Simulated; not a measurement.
input.yaml

```yaml
crystal:
  lattice:
    - [2.8943239521, 0.0, 0.0]
    - [0.0, 2.8943239521, 0.0]
    - [0.0, 0.0, 2.8943239521]
  atoms:
    - { symbol: Hg, position: [0.0, 0.0, 0.0] }
hamiltonian:
  xc: lda
  pseudopotentials:
    kind: paw_fr
    paw:
      Hg: "pseudopotentials/Hg.paw"
basis:
  ecutwfc: 420
  fft_grid_basis: typed
kpoints:
  mp_grid: { grid: [11, 11, 11], shift: [0, 0, 0] }
magnetization:
  noncollinear: true
  spin_orbit: true
scf:
  occupations: { method: fermi_dirac, width: 0.1 }
```

and its output:

```
Warning: the record states the generating functional pbe (its physics header spells it `PBE`), which answers neither for hamiltonian.xc's functional nor for the lda family's — results may be inconsistent (PPs are generated against a specific XC)
Engine: dft, aarch64-unknown-linux-gnu
Pseudopotentials: kind: paw_fr
Pseudopotential: Hg, paw_fr, valence charge 20, recommended cutoff 420 eV (normal) 
Functional definition: SPW92
  exchange = slater_x
  correlation = pw_c
non-collinear run that drives no moment, with spin-orbit: no starting moment large enough to seed its density (crystal.atoms[].spin), no starting occupations that ask for one, no magnetisation constraint and no magnetic field, so the semilocal B_xc is pinned to zero
Crystal: 1 atoms, lattice volume = 24.246 Å³
Basis set: ecut = 420 eV, 461 PW (Γ)
Bands: 28, of which v1, the nominal top of the filled ones, is band 20 counted from 1 (19 counted from 0)
Symmetry: 48 space group operations + 48 with time reversal
Magnetic group: BNS 221.93 (UNI 1595), of the structure as read, at distance tolerance 2.9e-5 Å
k-points: 56 of 1331
Projection manifold: j_resolved (fully-relativistic pseudo-atomic orbitals)
Non-local potential: Hg, projectors of the file, l = 0: 3, l = 1: 4, l = 2: 4, l = 3: 2
PAW form: soft (Blöchl's): semilocal exchange-correlation on the pseudo side does not see the compensation charge
PAW frozen core: Hg, regenerated for the run's functional, and the local potential with it (the file was generated under x = pbe(κ = 0.804, μ = 0.2195149727645171), c = pbe(β = 0.06672455060314922))
PAW one-centre angular grid: Hg, 590 points (default); XC on 64 Gauss nodes
Initial density: superposition of atomic densities (chi_scale 0.1, normalization cell)
Initial wavefunctions: pseudopotential atomic-orbital guess
Functional: x = slater, c = lda
SCF iter   1: F=—  HF=-13561.583323 eV  |F-HF|=—  |Δ(HF+E_count)|=         —  Δρ=3.06e-2  dr2=2.89e-1  dr2_m=0.00e0 (ungated)  ethr=3.10e-3  |M|=0.00e0 ∫|m|=0.00e0 μB  |m|>n=0.0e0 m-floor=0.0e0 τ_xc=0.0e0  β_m=0.30  ⟨swp⟩=6.4  Hψ=3586  notcnv=0  defer=30
SCF iter   2: F=—  HF=-13561.539120 eV  |F-HF|=—  |Δ(HF+E_count)|=   4.42e-2  Δρ=2.15e-2  dr2=1.48e-1  dr2_m=0.00e0 (ungated)  ethr=1.45e-3  |M|=0.00e0 ∫|m|=0.00e0 μB  |m|>n=0.0e0 m-floor=0.0e0 τ_xc=0.0e0  β_m=0.64  ⟨swp⟩=1.0  Hψ=1009  notcnv=0  defer=58
SCF iter   3: F=—  HF=-13561.488058 eV  |F-HF|=—  |Δ(HF+E_count)|=   5.11e-2  Δρ=3.29e-3  dr2=1.43e-3  dr2_m=0.00e0 (ungated)  ethr=7.40e-4  |M|=0.00e0 ∫|m|=0.00e0 μB  |m|>n=0.0e0 m-floor=0.0e0 τ_xc=0.0e0  β_m=0.78  ⟨swp⟩=2.0  Hψ=1201  notcnv=0  defer=72
SCF iter   4: F=—  HF=-13561.488600 eV  |F-HF|=—  |Δ(HF+E_count)|=   5.42e-4  Δρ=2.62e-4  dr2=1.38e-5  dr2_m=0.00e0 (ungated)  ethr=7.17e-6  |M|=0.00e0 ∫|m|=0.00e0 μB  |m|>n=0.0e0 m-floor=0.0e0 τ_xc=0.0e0  β_m=0.89  ⟨swp⟩=2.6  Hψ=1622  notcnv=0  defer=114
SCF iter   5: F=—  HF=-13561.488597 eV  |F-HF|=—  |Δ(HF+E_count)|=   3.26e-6  Δρ=8.91e-5  dr2=1.57e-6  dr2_m=0.00e0 (ungated)  ethr=6.90e-8  |M|=0.00e0 ∫|m|=0.00e0 μB  |m|>n=0.0e0 m-floor=0.0e0 τ_xc=0.0e0  β_m=0.88  ⟨swp⟩=2.0  Hψ=1050  notcnv=0  defer=114
SCF iter   6: F=-13561.488596 eV  HF=-13561.488596 eV  |F-HF|=2.48e-9  |Δ(HF+E_count)|=   4.72e-7  Δρ=4.37e-6  dr2=2.10e-9  dr2_m=0.00e0 (ungated)  ethr=5.00e-10  |M|=0.00e0 ∫|m|=0.00e0 μB  |m|>n=0.0e0 m-floor=0.0e0 τ_xc=0.0e0  ⟨swp⟩=1.6  Hψ=2220  notcnv=0
SCF 1 converged in 6 iterations: F = -13561.488596 eV  dr2 = 2.10e-9
SCF converged after 6 iterations
Magnetization: |M| = 0.0000 μB,  M = (+0.0000, +0.0000, +0.0000) μB
Absolute magnetization: 0.0000 μB (∫|m|)
  site 0: m = (+0.0000, +0.0000, +0.0000) μB, |m| = 0.0000 μB  (R = 1.19 Å)
Free energy (F): -13561.488596 eV
Harris-Foulkes:  -13561.488596 eV  (|F-HF|=2.48e-9)
Internal energy: -13561.479136 eV  (E = F + TS)
E sigma→0 (E₀):  -13561.483866 eV
Entropy (-TS):   -0.009460 eV (-9.460 meV/atom)
Fermi energy:    13.867089 eV
--- Per-component energies (eV) ---
  E_band       = -415.377278
  E_kinetic    = 605.227824
  E_local      = -2629.599039  (includes V_loc(G=0)·N_el)
  E_nonlocal   = 64.436572
  E_hartree    = 1124.239804
  E_xc         = -219.846209
  E_vxc        = -263.171350  (∫ρ·V_xc dr)
  E_paw        = -9683.338137  (= ΣΔE_a)
  E_vpaw       = -440.753867  (= ΣTr[D̂ρ^β])
  E_aug_tail   = 0.000817  (compensation charges beyond the density's cutoff)
  E_ewald      = -2823.186243
  E_core_change = 0.585474  (= ΣΔE_core)
  E_smearing   = -0.009460  (= −TS)
  E_closure    = 0.000000  (closes the sum)
  Σ components = -13561.488596   (vs F -13561.488596, Δ=0.00e0)
```

Cost: the run behind this took 2.1 s (wall time) on 2 threads (processor not recorded). The program was a development build.
